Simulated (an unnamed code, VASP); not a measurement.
## One calculation of Li4F, two programs

```
Li F
1.0
    -2.43550    2.43550    2.43550
     2.43550   -2.43550    2.43550
     2.43550    2.43550   -2.43550
Li F
4 1
Cartesian
  1.2178 1.2178 -1.2178
  1.2178 -1.2178 1.2178
  -1.2178 1.2178 1.2178
  1.2178 1.2178 1.2178
  0.0000 0.0000 0.0000
```

Change from the starting cell: species swapped into the CrGa4 type (Im-3m, No. 229).

Alike in both runs: task relaxation of cell and atoms; functional PBE; k mesh 6 × 6 × 6; occupations gaussian, width 0.1 eV; no spin polarisation.

```csv
,VASP,unnamed code
version,VASP 6.6.1,unnamed code
potentials or method,"VASP PAW PBE potentials, release 64 (Li_sv, F)","scalar-relativistic, plane waves, PAW"
plane-wave cutoff (eV),600,420
valence electrons in the cell,19,19
```

|  | VASP | unnamed code | unnamed code less VASP |
| --- | --- | --- | --- |
| gap on the k mesh at the Fermi level, each at its own relaxed structure (eV) | none | none | - |
| relaxed volume (Å³/atom) | 14.55 | 14.69 | +0.142 |
| relaxed cell length with the largest relative difference (Å) | 4.555 | 4.570 | +0.0148 |
| energy change over the relaxation (meV/atom) | -60 | -64 | -4.0 |

A gap of «none» marks a metal or a gap that the smearing closes.

Caveats: the cutoff is under 1.25 times the usual one of these potentials, so pressure, stress and relaxed cells hold a basis-set (Pulay) error (VASP); the volume moved by over 15 % (VASP); an odd number of electrons without spin polarisation forces a metal; a magnetic or distorted state may lie lower.

Time and hardware:

- unnamed code: 7.8 s of wall time on 1 thread of an Arm Neoverse V1, started by `dft run input.yaml --threads 1 --pin off --max-ram 2560MiB --backend cpu --events-out ev --progress --plain --runs-dir out`.

Each time is that of a single run on a host shared with other jobs, which can slow it. The unnamed code's time covers its whole relaxation, of 7 steps. The unnamed code was a development build. These times show the scale of the cost.
